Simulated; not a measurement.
Method: DFT PBE, scalar-relativistic, plane waves, PAW. Cutoff 420 eV, Γ-centred meshes of about 0.25 Å⁻¹ or finer for metals and 0.3 Å⁻¹ for insulators (2π included), Gaussian smearing. No spin polarisation.

All energies are static (0 K, no zero-point motion).

Two forms of Cd₃O were relaxed alike.

A.

```
CELL_PARAMETERS angstrom
3.30724 0.00000 0.00000
-1.65362 2.86415 0.00000
0.00000 0.00000 7.74789
ATOMIC_POSITIONS crystal
Cd 0.66667 0.33333 0.50000
Cd 0.33333 0.66667 0.19197
Cd 0.33333 0.66667 0.80803
O 0.66667 0.33333 0.00000
```

B.

```
CELL_PARAMETERS angstrom
5.29205 0.00000 0.00000
-2.64602 4.58305 0.00000
0.00000 0.00000 6.28280
ATOMIC_POSITIONS crystal
Cd 0.65266 0.00000 0.75000
Cd 0.34734 0.34734 0.75000
Cd 0.00000 0.34734 0.25000
Cd 0.34734 0.00000 0.25000
Cd 0.65266 0.65266 0.25000
Cd 0.00000 0.65266 0.75000
O 0.00000 0.00000 0.00000
O 0.00000 0.00000 0.50000
```

Question: Which is lower in energy, and by how much?

Answer: B is lower, by 17 meV/atom. A has space group P-6m2 (No. 187), 18.3 Å³/atom and no gap on its mesh; B has space group P6_3/mcm (No. 193), 19.0 Å³/atom and no gap. Counting Cd atoms around O (those within 1.25 times the shortest such distance or 1.15 times the sum of covalent radii, 1.27 where that leaves under three), A and B both have O 6. The lower one is the more open, so pressure narrows the difference. Both come from trial cells of a structure search, whose lowest cell (P-3m1, 18.5 Å³/atom) lies 71 meV/atom below the lower of the two.

For metals, differences of a few meV/atom aren't resolved. Trial moments fell under 0.15 μB along the way in P-6m2 and P6_3/mcm; another start might hold them. Cells relaxed within their symmetry can be saddle points. Some candidate types were left out of the draw beforehand, so a known form may be missing.

Wall-clock times with 4 to 8 atoms in the input, where recorded: PBE single point (4 runs), 4.7 to 21 s each; PBE cell relaxation (3 runs), 35 to 47 s each. They ran on one thread of AMD EPYC 9R45 (Zen 5). Launch command: `dft run input.yaml --threads 1 --pin off --max-ram 2560MiB --backend cpu --events-out ev --progress --plain --runs-dir out`. This isn't a like-for-like benchmark. The hosts were shared with other jobs. The program was a development build.
